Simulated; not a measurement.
**Two states of CoMo2S3I**

```
CELL_PARAMETERS angstrom
-0.02622 3.46749 0.01961
3.87417 -1.73241 5.77885
2.81593 -0.05369 -5.67180
ATOMIC_POSITIONS crystal
Co 0.01746 0.98616 0.01559
I 0.39204 0.70581 0.99706
S 0.63430 0.28580 0.01181
S 0.10177 0.23264 0.47685
S 0.86183 0.78771 0.53133
Mo 0.29094 0.50020 0.28149
Mo 0.74911 0.50184 0.70321
```

Method: PBE, with U = 1.83 eV and J = 0.53 eV on Co d, U = 1.95 eV and J = 0.46 eV on Mo d (all-electron-ortho-atomic projectors); PAW, plane waves to 420 eV, 5×3×4 (shifted by 0, 0.5, 0 steps) mesh, gaussian occupations (width 0.1618 eV), atoms fixed. The cell carries a charge of -1 e on a uniform background.

State A: Co1 up, Mo6 down, Mo7 up (collinear spin). State B: Co1 up, Mo6 down, Mo7 down (collinear spin).

Problem. Compare the two self-consistent states.

Solution. State A is lower by 5.1 meV an atom at zero smearing; in free energy at this smearing B lies +3.8 meV an atom from A. So small a gap isn't resolved on this mesh where a state is a metal.

```json
{"state": "A", "free energy (meV/atom)": "0.0", "largest moment in a small sphere (μB)": "1.73", "net moment (μB/cell)": "0.98", "gap on mesh (eV)": "0.15", "pressure (GPa)": "n/a", "largest force (eV/Å)": "6.67"}
{"state": "B", "free energy (meV/atom)": "3.8", "largest moment in a small sphere (μB)": "1.62", "net moment (μB/cell)": "0.70", "gap on mesh (eV)": "metal", "pressure (GPa)": "n/a", "largest force (eV/Å)": "6.62"}
```

Origin: a cell with a point defect, so it need not be a known compound. Caveats: another magnetic order, which this cell may not hold, can open a gap; the k mesh is coarse if the cell is a metal; atoms or cell far from equilibrium; charged cell with a uniform background; wide smearing; the gap is not wide against the smearing.

Cost: of two timed runs behind this (inputs of 7 atoms), the shorter took 59 s of wall time and the longer 69 s, on one thread (processor not recorded). Launch command: `dft run input.yaml --threads 1 --pin off --max-ram 2560MiB --backend cpu --events-out ev --progress --plain --runs-dir out`. The program was a development build.
